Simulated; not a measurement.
Theory: DFT PBE, scalar-relativistic, plane waves, PAW. Settings: cutoff 420 eV, Γ-centred meshes spaced at most about 0.3 Å⁻¹, and about 0.25 Å⁻¹ or finer for metals (2π included), Gaussian smearing. No spin polarisation in the final relaxations.

All energies are static (0 K, no zero-point motion). All come from trial cells, and lower structures may exist.

**Question.** Which of these relaxed structures of ScSb2P3 is the lowest in energy?
A. Space group P6mm (No. 183), hexagonal, a = 5.209 Å, c = 5.523 Å. Sc has 6 P at 2.80 Å and 6 Sb at 3.51 Å; around Sb lie 3 Sb at 3.01 Å, 6 P at 3.08–3.21 Å and 3 Sc at 3.51 Å; around P lie 4 P at 2.60 Å, 2 Sc at 2.80 Å and 4 Sb at 3.08–3.21 Å.
B. Space group P-3m1 (No. 164), trigonal, a = 3.675 Å, c = 11.391 Å. Sc has 6 Sb at 2.92 Å and 6 Sc at 3.68 Å; Sb has 1 P at 2.52 Å and 3 Sc at 2.92 Å; P on a site of symmetry 3m is surrounded by 3 P at 2.42 Å and 1 Sb at 2.52 Å; P on a site of symmetry -3m has 6 P at 2.42 Å.
C. Space group P4/mmm (No. 123), tetragonal, a = 3.506 Å, c = 10.971 Å. Around Sc lie 4 P at 2.48 Å; Sb has 1 P at 2.74 Å and 4 P at 3.26 Å; P on a site of symmetry mmm has 4 P at 2.48 Å; P on a site of symmetry 4/mmm is surrounded by 4 Sc at 2.48 Å and 2 Sb at 2.74 Å.
D. Space group P6/mmm (No. 191), hexagonal, a = 5.155 Å, c = 5.453 Å. Around Sc lie 2 P at 2.73 Å and 6 P at 2.98 Å; Sb is surrounded by 2 P at 2.73 Å, 3 P at 2.98 Å and 3 Sb at 2.98 Å; P on a site of symmetry -6m2 has 2 Sb at 2.73 Å, 3 Sc at 2.98 Å and 3 P at 2.98 Å; P on a site of symmetry 6/mmm is surrounded by 2 Sc at 2.73 Å and 6 Sb at 2.98 Å.

**Answer.** C. It has space group P4/mmm (No. 123); the next, D, with space group P6/mmm (No. 191), lies 23 meV/atom higher. Counting P atoms around Sb and Sc (those within 1.25 times the shortest such distance or 1.15 times the sum of covalent radii; a plus sign parts nearer from farther groups), the lowest has Sc 4, Sb 1+4 and the next has Sc 2+6, Sb 2+3. The next holds Sb–Sb nets (shortest 2.98 Å); in the lowest the shortest Sb–Sb distance is 3.51 Å.

These runs have no spin–orbit coupling, which can matter for Sb. Cells relaxed within their symmetry can be saddle points. Some types were kept out of the candidates beforehand, so the set may lack a known form.

Time and hardware: 4 of the runs behind this (PBE cell relaxation; inputs of 6 atoms) took 71 s to 2.6 min of wall time each, on one thread of AMD EPYC 7R43 (Zen 3). Launch command: `dft run input.yaml --threads 1 --pin off --max-ram 2560MiB --backend cpu --events-out ev --progress --plain --runs-dir out`. The hosts were shared with other jobs. The program was a development build.
